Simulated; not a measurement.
The elements of this relaxed trial crystal are hidden behind letters.

```
lattice vectors (Å)
   2.8930    0.0000    0.0000
  -1.4465    2.5054    0.0000
   0.0000    0.0000   13.8628
fractional positions
X 0.3333 0.6667 0.0873
X 0.6667 0.3333 0.9127
X 0.6667 0.3333 0.4161
X 0.3333 0.6667 0.5839
X 0.0000 0.0000 0.7475
X 0.0000 0.0000 0.2525
Z 0.0000 0.0000 0.0000
```

Computed with DFT PBE, scalar-relativistic, plane waves, PAW. Settings of the last relaxation (7-atom cell): 420 eV, 12×12×4 k points, Gaussian smearing of 0.10 eV, no spin polarisation.

* Space group: P-3m1 (No. 164)
* Conventional cell: a = 2.893 Å, c = 13.863 Å
* Volume per atom: 14.35 Å³
* Density: 2.91 g/cm³
* Energy over the elements: −0.17 eV/atom
* Gap on the 12×12×4 mesh of the 7-atom cell: 0 eV (a metal)

Energies are uncorrected and count from the elements' standard states at the same level.

Problem. X is a p-block element of period 3 and Z is a p-block element of period 2. Which elements are they?

Solution. X = Al, Z = N, so the formula is Al6N. Density times volume gives a mean mass of 2.91 × 14.35/1.6605 = 25.1 u per atom, and this set has 25.1 u. Among the elements that the hints allow, noble gases aside, only these give it. Al on its first site is surrounded by 3 N at 2.06 Å and 12 Al at 2.83–2.94 Å; around Al on its second site lie 12 Al at 2.82–2.89 Å; around N lie 6 Al at 2.06 Å; 1 more site not described.

Symmetry constrained the relaxation, so the result can be a saddle point. Another cell of the same search, in P3m1, lies 116 meV/atom lower, so this cell isn't the stable form at this level.

Wall-clock times, where recorded: PBE single point (2 runs, 7 atoms), 7.2 to 9.6 s each; PBE cell relaxation (3 runs, 7 to 14 atoms), 13 s to 2.3 min each. They ran on one thread of Intel Xeon at 2.7 GHz. Launch command: `dft run input.yaml --threads 1 --pin off --max-ram 2560MiB --backend cpu --events-out ev --progress --plain --runs-dir out`. Each time covers all that its run computed. The hosts were shared with other jobs. The program was a development build.
